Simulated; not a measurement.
An input:

```yaml
crystal:
  lattice:
    - [0.0, 2.635171402, 2.635171402]
    - [2.635171402, 0.0, 2.635171402]
    - [2.635171402, 2.635171402, 0.0]
  atoms:
    - { symbol: Ru, position: [0.125, 0.125, 0.125] }
    - { symbol: Ru, position: [0.875, 0.875, 0.875] }
hamiltonian:
  xc: blyp
  pseudopotentials:
    kind: paw
    paw:
      Ru: "pseudopotentials/Ru.paw"
basis:
  ecutwfc: 420
  fft_grid_basis: typed
kpoints:
  mp_grid: { grid: [10, 10, 10], shift: [0, 0, 0] }
magnetization:
  spin_polarized: false
scf:
  occupations: { method: fermi_dirac, width: 0.1 }
relax:
  max_steps: 60
  f_tol: 0.01
  cell: {}
output:
  write_density: true
  write_potential: true
  elf: true
  volumetric_format: npy
```

Output

```
Engine: dft, x86_64-unknown-linux-gnu
Pseudopotentials: kind: paw
Pseudopotential: Ru, paw, valence charge 16, recommended cutoff 420 eV (normal) 
Functional definition: BLYP
  parameter beta = 0.0042
  parameter a = 0.04918
  parameter b = 0.132
  parameter c = 0.2533
  parameter d = 0.349
  exchange = b88_x(beta = beta)
  correlation = lyp_c(a = a, b = b, c = c, d = d)
Crystal: 2 atoms, lattice volume = 36.598 Å³
Basis set: ecut = 420 eV, 725 PW (Γ), exchange–correlation on 50×50×50 points (8 copies of the dense FFT grid, shifted against one another)
Bands: 20, of which v1, the nominal top of the filled ones, is band 16 counted from 1 (15 counted from 0)
Symmetry: 48 space group operations
Space group: Fd-3m (ITA 227), of the structure as read, at distance tolerance 3.3e-5 Å
k-points: 47 of 1000
Non-local potential: Ru, projectors of the file, l = 0: 3, l = 1: 2, l = 2: 2, l = 3: 1
PAW form: soft (Blöchl's): semilocal exchange-correlation on the pseudo side does not see the compensation charge
PAW frozen core: Ru, regenerated for the run's functional, and the local potential with it (the file was generated under x = pbe(κ = 0.804, μ = 0.2195149727645171), c = pbe(β = 0.06672455060314922))
PAW one-centre angular grid: Ru, 590 points (default); XC on 64 Gauss nodes
Initial density: superposition of atomic densities (neutral atoms: chi_scale 0, normalization atom), corrected by the library's trained network
Initial wavefunctions: pseudopotential atomic-orbital guess
Functional: x = b88, c = lyp
SCF iter   1: F=—  HF=-11783.002313 eV  |F-HF|=—  |Δ(HF+E_count)|=         —  Δρ=1.79e-2  dr2=1.30e-1  ethr=1.77e-3  ⟨swp⟩=5.2  Hψ=4228  notcnv=0
SCF iter   2: F=—  HF=-11782.977639 eV  |F-HF|=—  |Δ(HF+E_count)|=   2.47e-2  Δρ=8.25e-3  dr2=3.32e-2  ethr=4.07e-4  ⟨swp⟩=2.0  Hψ=1460  notcnv=0
SCF iter   3: F=—  HF=-11782.969595 eV  |F-HF|=—  |Δ(HF+E_count)|=   8.04e-3  Δρ=1.89e-3  dr2=1.57e-3  ethr=1.04e-4  ⟨swp⟩=2.0  Hψ=1465  notcnv=0
SCF iter   4: F=—  HF=-11782.969488 eV  |F-HF|=—  |Δ(HF+E_count)|=   1.07e-4  Δρ=4.85e-4  dr2=1.07e-4  ethr=4.90e-6  ⟨swp⟩=2.3  Hψ=1570  notcnv=0
SCF iter   5: F=—  HF=-11782.969518 eV  |F-HF|=—  |Δ(HF+E_count)|=   3.04e-5  Δρ=1.30e-4  dr2=4.19e-6  ethr=3.36e-7  ⟨swp⟩=2.0  Hψ=1333  notcnv=0
...
SCF iter   3: F=—  HF=-11783.450810 eV  |F-HF|=—  |Δ(HF+E_count)|=   3.53e-9  Δρ=7.97e-7  dr2=1.06e-10  ethr=3.85e-11  ⟨swp⟩=3.0  Hψ=1756  notcnv=0
SCF iter   4: F=-11783.450810 eV  HF=-11783.450810 eV  |F-HF|=5.46e-12  |Δ(HF+E_count)|=  1.89e-10  Δρ=2.35e-7  dr2=1.16e-11  ethr=1.00e-12  ⟨swp⟩=6.9  Hψ=5009  notcnv=0
SCF 7 converged in 4 iterations: F = -11783.450810 eV  dr2 = 1.16e-11
relax step   7: F+E_penalty+E_count = -11783.45080993 eV  Δ(F+E_penalty+E_count) = -1.013e-5 eV  max|allowed force component| = 1.480e-16 eV/Å  Δτ_max = 0.0000 Å  P = +0.005 GPa  Ω = 42.466 Å³  stress off target by 4.58e-3 GPa  SCF on the basis re-selected at this cell (its energy is not comparable with the rows above)  (4 SCF iters)
basis re-selected at this cell: Δ(F+E_penalty+E_count) = -1.013e-5 eV, ΔP = -0.001 GPa vs the last step (what re-selecting the basis moved, of the pressure what is left beyond the Pulay correction that the steps carried, after the strain that the cell walked since its last selection, with what the two solves' SCF thresholds leave and, on support functions, any second-order correction that the steps lacked; it is no measure of the basis error at this ecutwfc). This SCF's stress stands 4.58e-3 GPa from its target on what of the cell is left free (relax.cell.stress_tol is 5.00e-2 GPa) and its largest allowed force component is 1.48e-16 eV/Å (relax.f_tol is 1.00e-2 eV/Å): within both
SCF converged after 4 iterations
Free energy (F): -11783.450810 eV
Harris-Foulkes:  -11783.450810 eV  (|F-HF|=5.46e-12)
Internal energy: -11783.386195 eV  (E = F + TS)
E sigma→0 (E₀):  -11783.418502 eV
Entropy (-TS):   -0.064615 eV (-32.308 meV/atom)
Fermi energy:    13.799175 eV
--- Per-component energies (eV) ---
  E_band       = -400.543210
  E_kinetic    = 1028.565875
  E_local      = -3964.032299  (includes V_loc(G=0)·N_el)
  E_nonlocal   = 689.926076
  E_hartree    = 1377.464278
  E_xc         = -372.062228
  E_vxc        = -465.619748  (∫ρ·V_xc dr)
  E_paw        = -6957.873305  (= ΣΔE_a)
  E_vpaw       = -444.311167  (= ΣTr[D̂ρ^β])
  E_aug_tail   = -0.000435  (compensation charges beyond the density's cutoff)
  E_ewald      = -3585.552307
  E_core_change = 0.178150  (= ΣΔE_core)
  E_smearing   = -0.064615  (= −TS)
  E_closure    = 0.000000  (closes the sum)
  Σ components = -11783.450810   (vs F -11783.450810, Δ=0.00e0)
--- Forces (eV/Å), atoms counted from 1 ---
  atom   1  Ru    -0.00000000    -0.00000000    -0.00000000
  atom   2  Ru     0.00000000     0.00000000     0.00000000
  max |Σ_I F_I| component: 3.70e-17 eV/Å
--- Stress (GPa, compression-positive) ---
        0.004577      -0.000000      -0.000000
       -0.000000       0.004577       0.000000
       -0.000000      -0.000000       0.004577
  P = ⅓ Tr σ = 0.0046 GPa (0.046 kbar)
--- Band table (eV; the first three rows and the last of 47) ---
  k-point 0: bands = ["-59.0025", "-58.5784", "-29.1885", "-29.1885", "-29.1885", "-28.4189", "-28.4189", "-28.4189", "8.6078", "10.2448", "10.2448", "10.7698", "10.7698", "10.7698", "13.3293", "13.3293", "13.3293", "15.4807", "15.4807", "26.5230"]
  k-point 1: bands = ["-58.9949", "-58.5863", "-29.1973", "-29.1973", "-29.1866", "-28.4213", "-28.4098", "-28.4098", "8.7813", "10.1603", "10.1603", "10.7669", "10.9115", "10.9115", "13.2042", "13.3053", "13.3053", "15.4753", "15.4753", "24.7782"]
  k-point 2: bands = ["-58.9735", "-58.6085", "-29.2192", "-29.2192", "-29.1816", "-28.4272", "-28.3868", "-28.3868", "9.2549", "10.0798", "10.0798", "10.7835", "11.0991", "11.0991", "12.9142", "13.3093", "13.3093", "15.4412", "15.4412", "22.2999"]
  k-point 46: bands = ["-58.7924", "-58.7924", "-29.3576", "-29.3576", "-28.8052", "-28.8052", "-28.2456", "-28.2456", "9.6027", "9.6027", "11.0964", "11.0964", "12.1086", "12.1086", "12.5306", "12.5306", "15.7077", "15.7077", "17.1201", "17.1201"]
--- Relaxed structure (5 steps of the walk, 5 accepted, 2 SCFs on fresh bases) ---
  F+E_penalty+E_count = -11783.45080993 eV   max|allowed force component| = 1.480e-16 eV/Å   (the final SCF, on the basis selected at the relaxed cell)
  cell:  # Å, volume = 42.4658 Å³
    - [4.052413069547682e-33, 2.7690857249520913, 2.7690857249520913]
    - [2.7690857249520913, -2.9457619528718427e-34, 2.7690857249520913]
    - [2.7690857249520913, 2.7690857249520913, 2.162348506460066e-33]
  atoms:
    - { symbol: Ru, position: [0.125, 0.125, 0.125] }
    - { symbol: Ru, position: [0.875, 0.875, 0.875] }
```

Launched by

```sh
dft run input.yaml --threads 2 --pin off --max-ram 5120MiB --backend cpu --events-out ev --progress --plain --runs-dir out
```

On 2 threads of Intel(R) Xeon(R) 6975P-C (Granite Rapids) (shared host) this took about 3.5 s of wall time and 6.2 s of CPU time.
